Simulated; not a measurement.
## Guessed and relaxed cells of GaPS4

A trial structure of GaPS4 was built thus: 4-connected net, bridging atoms on its edges, bridges bent (P6_3mc, No. 186). Lengths were set from tabulated atomic sizes, so they are only a guess.

start:

Space group P6_3mc (No. 186). a = 6.241 Å, b = 6.241 Å, c = 10.192 Å, α = 90.00°, β = 90.00°, γ = 120.00°
| atom | site | symmetry | x | y | z |
| --- | --- | --- | --- | --- | --- |
| Ga | 2b | 3m. | 0.3333 | 0.6667 | 0.9375 |
| P | 2b | 3m. | 0.6667 | 0.3333 | 0.0625 |
| S | 6c | .m. | 0.0187 | 0.5093 | 0.0132 |
| S | 2b | 3m. | 0.3333 | 0.6667 | 0.7790 |

Computed with DFT PBE, scalar-relativistic, plane waves, PAW. Cutoff 420 eV, Gaussian smearing, Γ-centred meshes. Cell and atoms relax first on a coarse mesh and then on a finer one. In between, the cell is made exact in the group found at 0.06 Å. In metals the finer mesh still leaves noise of several meV/atom or more. The steps can't lower the symmetry of their start. No spin polarisation.

end:

Space group P6_3mc (No. 186). a = 6.712 Å, b = 6.712 Å, c = 12.373 Å, α = 90.00°, β = 90.00°, γ = 120.00°
```
atom  site  symmetry       x       y       z
  Ga    2b       3m.  0.3333  0.6667  0.9112
   P    2b       3m.  0.6667  0.3333  0.0568
   S    6c       .m.  0.0169  0.5085  0.0398
   S    2b       3m.  0.3333  0.6667  0.7312
```

The symmetry stays P6_3mc (No. 186). The volume per atom grows by 40.4 %, from 28.7 to 40.2 Å³. The shortest distance goes from 1.62 Å (Ga–S) to 2.05 Å (P–S). The ratio c/a of the conventional cell changes by a factor of 1.13. The energy falls by about 2.1 eV/atom (the start's value is from the coarse mesh).

For GaPS4, the volume per atom is 40.23 Å³, the density is 1.57 g/cm³ and the energy over the elements is +0.13 eV/atom. The gap on the 6×6×4 mesh of the 12-atom cell is 0 eV (a metal).

The zero of energy is the elements' standard structures at the same level; no fitted shifts are applied. The references include black phosphorus. A positive value: parting into the elements would lower its energy.

The last run used Gaussian smearing of 0.10 eV. The reference forms of P and S are held partly by dispersion forces, which this level lacks. Symmetry constrained the relaxation, so the result can be a saddle point. In all, the 3 runs took 5.2 min on 1 thread of Intel(R) Xeon(R) Platinum 8488C (Sapphire Rapids) (shared host).
